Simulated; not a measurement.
Relaxing YCu

The calculation used DFT PBE, scalar-relativistic, plane waves, PAW. Cutoff 420 eV, Γ-centred k mesh, Gaussian smearing, no spin polarisation in the final step.

YCu was placed on the NaTl (B32) structure type (Fd-3m, No. 227), with Y in place of Na, Cu in place of Tl, at a guessed volume.

```xyz
4
Lattice="0.0000 3.5442 3.5442 3.5442 0.0000 3.5442 3.5442 3.5442 0.0000" Properties=species:S:1:pos:R:3 pbc="T T T"
Y     3.5442    3.5442    3.5442
Y     5.3163    5.3163    5.3163
Cu    0.0000    0.0000    0.0000
Cu    1.7721    1.7721    1.7721
```

Cell and atoms relax at zero pressure; the relaxation can't lower the symmetry of the start. After a coarse first stage the cell is made exact in the group found at 0.06 Å.

Formation energies are uncorrected and refer to the elements' standard structures at the same level.

(1) Describe the relaxed structure.

(2) What are its volume, energy, density and gap?

Results:

(1) It keeps Fd-3m (No. 227). The result has the NaTl (B32) structure. Conventional cell: a = 6.753 Å. Around Y lie 4 Cu at 2.92 Å, 4 Y at 2.92 Å and 6 Cu at 3.38 Å; Cu is coordinated by 4 Y at 2.92 Å, 4 Cu at 2.92 Å and 6 Y at 3.38 Å.

```xyz
4
Lattice="0.0000 3.3763 3.3763 3.3763 0.0000 3.3763 3.3763 3.3763 0.0000" Properties=species:S:1:pos:R:3 pbc="T T T"
Y     3.3763    3.3763    3.3763
Y     5.0644    5.0644    5.0644
Cu    0.0000    0.0000    0.0000
Cu    1.6881    1.6881    1.6881
```

(2) The volume per atom is 19.24 Å³. The density is 6.58 g/cm³. The energy over the elements is 0.07 eV/atom and the gap on the 12×12×12 mesh is 0 eV (a metal).

The final run used a 12×12×12 mesh on its 4-atom cell and 0.10 eV smearing. The k mesh leaves about 4 meV/atom of noise in metals. Symmetry constrained the relaxation, so the result can be a saddle point.

Cost: 3 runs of about 0.81 core-minutes in all, on Arm Neoverse V2 (shared hosts).